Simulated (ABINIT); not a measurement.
# Zr2BAs (P1) in ABINIT: single point with AM05

Aim: the single point of Zr2BAs with AM05.

All numbers are computed with ABINIT 10.8.3 (patched build); they aren't measurements. Logs are shortened: lines on timing, memory, paths and dates and some standing lists are left out, and cuts for length are marked. The log counts tension as positive stress, the text compression.

**1. The cell of the first run**

The typed cell holds 4 atoms: a = 3.808 Å, b = 3.808 Å, c = 4.592 Å, α = 90.00°, β = 90.00°, γ = 90.00°.

The cell was built by a generator and needn't be a form met in nature.

**2. Single point, AM05 (atoms moved at random)**

Input file run.abi:

```
pp_dirpath "./"
pseudos "Zr.upf, B.upf, As.upf"

acell 3*1.0 Angstrom
rprim
     3.8079007700     0.0000000000     0.0000000000
     0.0000000000     3.8079007700     0.0000000000
     0.0000000000     0.0000000000     4.5924265400
ntypat 3
znucl 40 5 33
natom 4
typat 1 1 2 3
xred
     0.4976800000    -0.0023620000     0.6758150000
    -0.0018370000     0.4971630000     0.6710440000
     0.4974220000     0.5003280000     0.3641620000
     0.4959910000     0.5009160000     0.9642290000
chkprim 0
chksymtnons 0
tolsym 1.0e-6

ecut 1306.146540 eV

kptopt 1
ngkpt 5 5 4
nshiftk 1
shiftk 0.0 0.0 0.0

ixc -120135

nband 30
occopt 3
tsmear 0.05 eV

nstep 100
tolvrs 1.0e-10

iomode 3
prtwf 0
prteig 0
prtebands 0
prtvol 2
prtden 1
prtvha 1
prtvclmb 1
prtpot 1
prtelf 1
```

Potentials or basis: PseudoDojo NC SR PBEsol v0.4 stringent.

Run with:

```
abinit run.abi > log 2>&1
```

run.abo:

```text
.Version 10.8.3 of ABINIT
 Symmetries : space group P1 (#  1); Bravais aP (primitive triclinic)
================================================================================
 Values of the parameters that define the memory need of the present run
     intxc =       0    ionmov =       0      iscf =       7    lmnmax =       6
     lnmax =       6     mgfft =      60  mpssoang =       3    mqgrid =    3001
     natom =       4  nloc_mem =       1    nspden =       1   nspinor =       1
    nsppol =       1      nsym =       1    n1xccc =    2501    ntypat =       3
    occopt =       3   xclevel =       2
       mpw =        7156          nfft =      138240          nkpt =          51
================================================================================
================================================================================

--------------------------------------------------------------------------------
------------- Echo of variables that govern the present computation ------------
--------------------------------------------------------------------------------
 -outvars: echo values of preprocessed input variables --------
            acell      1.8897261259E+00  1.8897261259E+00  1.8897261259E+00 Bohr
              amu      9.12240000E+01  1.08110000E+01  7.49215900E+01
          chkprim           0
      chksymtnons           0
             ecut      4.80000000E+01 Hartree
              ixc     -120135
         kptrlatt        5    0    0      0    5    0      0    0    4
          kptrlen      3.47137137E+01
            natom           4
            nband          30
            ngfft          48      48      60
             nkpt          51
            nstep         100
             nsym           1
           ntypat           3
           occopt           3
        prtebands           0
           prteig           0
           prtelf           1
           prtpot           1
         prtvclmb           1
           prtvha           1
           prtvol           2
            prtwf           0
            rprim      3.8079007700E+00  0.0000000000E+00  0.0000000000E+00
                       0.0000000000E+00  3.8079007700E+00  0.0000000000E+00
                       0.0000000000E+00  0.0000000000E+00  4.5924265400E+00
          spgroup           1
           tolsym      1.00000000E-06
           tolvrs      1.00000000E-10
           tsmear      1.83746611E-03 Hartree
            typat      1  1  2  3
           xangst      1.8951160552E+00 -8.9942616187E-03  3.1036307421E+00
                      -6.9951137145E-03  1.8931473705E+00  3.0817202751E+00
                       1.8941336168E+00  1.9051993765E+00  1.6723872337E+00
                       1.8886845108E+00  1.9074384221E+00  4.4281508502E+00
            xcart      3.5812503212E+00 -1.6996691164E-02  5.8650120986E+00
                      -1.3218849140E-02  3.5775300463E+00  5.8236073166E+00
                       3.5793937817E+00  3.6003050367E+00  3.1603538481E+00
                       3.5690964637E+00  3.6045362198E+00  8.3679923512E+00
             xred      4.9768000000E-01 -2.3620000000E-03  6.7581500000E-01
                      -1.8370000000E-03  4.9716300000E-01  6.7104400000E-01
                       4.9742200000E-01  5.0032800000E-01  3.6416200000E-01
                       4.9599100000E-01  5.0091600000E-01  9.6422900000E-01
            znucl       40.00000    5.00000   33.00000

================================================================================

 chkinp: Checking input parameters for consistency.

================================================================================
== DATASET  1 ==================================================================

--- !DatasetInfo
iteration_state: {dtset: 1, }
dimensions: {natom: 4, nkpt: 51, mband: 30, nsppol: 1, nspinor: 1, nspden: 1, mpw: 7156, }
cutoff_energies: {ecut:  48.0, pawecutdg:  -1.0, }
electrons: {nelect:   5.00000000E+01, charge:   0.00000000E+00, occopt:   3.00000000E+00, tsmear:   1.83746611E-03, }
meta: {optdriver: 0, ionmov: 0, optcell: 0, iscf: 7, paral_kgb: 0, }
[... 369 lines left out ...]
  5.24E-16 2.04E-16 1.92E-16 3.33E-15 2.80E-15 4.13E-15 4.01E-15 2.87E-15
  3.26E-15 1.65E-15 7.57E-16 8.91E-16 7.90E-16 1.03E-15 1.30E-15 8.79E-16
  3.78E-15 6.10E-15 3.32E-14 1.87E-12 2.82E-08 3.55E-06
 reduced coordinates (array xred) for    4 atoms
       0.497680000000     -0.002362000000      0.675815000000
      -0.001837000000      0.497163000000      0.671044000000
       0.497422000000      0.500328000000      0.364162000000
       0.495991000000      0.500916000000      0.964229000000
 rms dE/dt=  5.6062E-01; max dE/dt=  8.7950E-01; dE/dt below (all hartree)
    1      -0.005230378548     -0.044259725293      0.879503747060
    2       0.029377756352      0.003353386960      0.839243203310
    3      -0.002540465439      0.006593763160     -0.221713522950
    4      -0.021320616316      0.034232593397     -1.496679251890

 cartesian coordinates (angstrom) at end:
    1      1.89511605521360    -0.00899426161874     3.10363074213010
    2     -0.00699511371449     1.89314737051551     3.08172027510776
    3      1.89413361681494     1.90519937645256     1.67238723365948
    4      1.88868451081307     1.90743842210532     4.42815085023766

 cartesian forces (hartree/bohr) at end:
    1      0.00073680293573     0.00614791672645    -0.10133346283801
    2     -0.00407262813792    -0.00046879296453    -0.09669431138919
    3      0.00036299048588    -0.00091910229305     0.02555786096888
    4      0.00297283471631    -0.00476002146887     0.17246991325832
 frms,max,avg= 6.4617434E-02 1.7246991E-01  -9.947E-06  2.779E-06 -1.020E-05 h/b

 cartesian forces (eV/Angstrom) at end:
    1      0.03788793030366     0.31613858896067    -5.21077616719985
    2     -0.20942295905598    -0.02410630347082    -4.97222140820358
    3      0.01866572127073    -0.04726214016303     1.31423805218343
    4      0.15286930748160    -0.24477014532682     8.86875952322000
 frms,max,avg= 3.3227621E+00 8.8687595E+00  -5.115E-04  1.429E-04 -5.246E-04 e/A
 length scales=  1.889726125908  1.889726125908  1.889726125908 bohr
              =  1.000000000000  1.000000000000  1.000000000000 angstroms
 Fermi (or HOMO) energy (hartree) =   0.37281   Average Vxc (hartree)=  -0.42366
 Eigenvalues (hartree) for nkpt=  51  k points:
 kpt#   1, nband= 30, wtk=  0.01000, kpt=  0.0000  0.0000  0.0000 (reduced coord)
  -6.40591   -4.33328   -4.33295   -4.33293   -1.38926   -1.36402   -0.92962   -0.92955
  -0.92939   -0.92821   -0.92618   -0.61791   -0.61761   -0.59489   -0.56590   -0.54415
  -0.54383   -0.09912    0.11085    0.23427    0.26100    0.26116    0.26243    0.29100
   0.35306    0.35377    0.41200    0.45235    0.52941    0.52947
      occupation numbers for kpt#   1
   2.00000    2.00000    2.00000    2.00000    2.00000    2.00000    2.00000    2.00000
   2.00000    2.00000    2.00000    2.00000    2.00000    2.00000    2.00000    2.00000
   2.00000    2.00000    2.00000    2.00000    2.00000    2.00000    2.00000    2.00000
   1.99996    1.99994    0.00000    0.00000    0.00000    0.00000
 kpt#   2, nband= 30, wtk=  0.02000, kpt=  0.2000  0.0000  0.0000 (reduced coord)
  -6.40591   -4.33328   -4.33295   -4.33293   -1.38689   -1.36646   -0.92962   -0.92955
  -0.92912   -0.92820   -0.92621   -0.61403   -0.61208   -0.59198   -0.56850   -0.55349
  -0.55189   -0.08716    0.12845    0.19619    0.26255    0.26606    0.29611    0.31089
   0.33058    0.36358    0.42786    0.48443    0.50125    0.52251
      occupation numbers for kpt#   2
   2.00000    2.00000    2.00000    2.00000    2.00000    2.00000    2.00000    2.00000
[... 478 lines left out ...]
      occupation numbers for kpt#  50
   2.00000    2.00000    2.00000    2.00000    2.00000    2.00000    2.00000    2.00000
   2.00000    2.00000    2.00000    2.00000    2.00000    2.00000    2.00000    2.00000
   2.00000    2.00000    2.00000    2.00000    2.00000    2.00000    2.00000    2.00000
   2.00000    0.00000    0.00000    0.00000    0.00000    0.00000
 kpt#  51, nband= 30, wtk=  0.02000, kpt= -0.2000  0.4000  0.5000 (reduced coord)
  -6.40591   -4.33328   -4.33295   -4.33293   -1.37974   -1.37342   -0.92955   -0.92913
  -0.92876   -0.92829   -0.92627   -0.62910   -0.59957   -0.58410   -0.57679   -0.56887
  -0.54575   -0.06205    0.11963    0.22442    0.24721    0.31414    0.31723    0.35055
   0.37352    0.38476    0.39762    0.43500    0.48761    0.50410
      occupation numbers for kpt#  51
   2.00000    2.00000    2.00000    2.00000    2.00000    2.00000    2.00000    2.00000
   2.00000    2.00000    2.00000    2.00000    2.00000    2.00000    2.00000    2.00000
   2.00000    2.00000    2.00000    2.00000    2.00000    2.00000    2.00000    1.99999
   0.81059    0.00299    0.00000    0.00000    0.00000    0.00000
 Total charge density [el/Bohr^3]
)     Maximum=    7.1437E+00  at reduced coord.    0.5000    0.5000    0.0167
)Next maximum=    7.1296E+00  at reduced coord.    0.5417    0.4792    0.9333
)     Minimum=    2.7106E-03  at reduced coord.    0.0000    0.0000    0.1667
)Next minimum=    2.7156E-03  at reduced coord.    0.0000    0.0000    0.1833
   Integrated=    5.0000E+01

--- !EnergyTerms
iteration_state     : {dtset: 1, }
comment             : Components of total free energy in Hartree
kinetic             :  1.68632326250815E+02
hartree             :  1.64631633515845E+02
xc                  : -4.87900711276193E+01
Ewald energy        : -1.96042744664148E+02
psp_core            :  7.28419687707478E+00
local_psp           : -4.39031882557499E+02
non_local_psp       : -6.54867328001224E+01
internal            : -4.08803274505654E+02
'-kT*entropy'       : -9.12848435427990E-04
total_energy        : -4.08804187354089E+02
total_energy_eV     : -1.11241286410665E+04
band_energy         : -5.69989201788801E+01
...

 Cartesian components of stress tensor (hartree/bohr^3)
  sigma(1 1)= -1.83467617E-03  sigma(3 2)=  2.24829728E-05
  sigma(2 2)= -1.89220017E-03  sigma(3 1)= -1.88378198E-05
  sigma(3 3)= -1.85200154E-03  sigma(2 1)= -4.16662735E-07

-Cartesian components of stress tensor (GPa)         [Pressure=  5.4712E+01 GPa]
- sigma(1 1)= -5.39780365E+01  sigma(3 2)=  6.61471896E-01
- sigma(2 2)= -5.56704509E+01  sigma(3 1)= -5.54227794E-01
- sigma(3 3)= -5.44877663E+01  sigma(2 1)= -1.22586409E-02

== END DATASET(S) ==============================================================
================================================================================

 -outvars: echo values of variables after computation  --------
            acell      1.8897261259E+00  1.8897261259E+00  1.8897261259E+00 Bohr
           etotal     -4.0880418735E+02
            fcart      7.3680293573E-04  6.1479167264E-03 -1.0133346284E-01
                      -4.0726281379E-03 -4.6879296453E-04 -9.6694311389E-02
                       3.6299048588E-04 -9.1910229305E-04  2.5557860969E-02
                       2.9728347163E-03 -4.7600214689E-03  1.7246991326E-01
            rprim      3.8079007700E+00  0.0000000000E+00  0.0000000000E+00
                       0.0000000000E+00  3.8079007700E+00  0.0000000000E+00
                       0.0000000000E+00  0.0000000000E+00  4.5924265400E+00
           strten     -1.8346761708E-03 -1.8922001652E-03 -1.8520015350E-03
                       2.2482972774E-05 -1.8837819821E-05 -4.1666273510E-07
           xangst      1.8951160552E+00 -8.9942616187E-03  3.1036307421E+00
                      -6.9951137145E-03  1.8931473705E+00  3.0817202751E+00
                       1.8941336168E+00  1.9051993765E+00  1.6723872337E+00
                       1.8886845108E+00  1.9074384221E+00  4.4281508502E+00
             xred      4.9768000000E-01 -2.3620000000E-03  6.7581500000E-01
                      -1.8370000000E-03  4.9716300000E-01  6.7104400000E-01
                       4.9742200000E-01  5.0032800000E-01  3.6416200000E-01
                       4.9599100000E-01  5.0091600000E-01  9.6422900000E-01
 Calculation completed.
```

Wall time 8.9 min (1 thread of Arm Neoverse V1, shared host); peak memory 0.25 GiB.

What came out:

| Quantity | Value |
| --- | --- |
| Free energy | -11124.1286 eV |
| Pressure | 54.7 GPa |
| Largest force | 8.873 eV/Å |
| Band gap on the k mesh | none (metal or under the smearing width) |
| Valence electrons inside the program's atomic spheres | Zr 8.69, 8.68; B 2.60; As 20.79 |

Forces on the atoms (eV/Å):
```
Zr   0.038  0.316 -5.211
Zr  -0.209 -0.024 -4.972
B    0.019 -0.047  1.314
As   0.153 -0.245  8.869
```

Caveat: the potentials were made for another functional, which shifts forces and pressure.
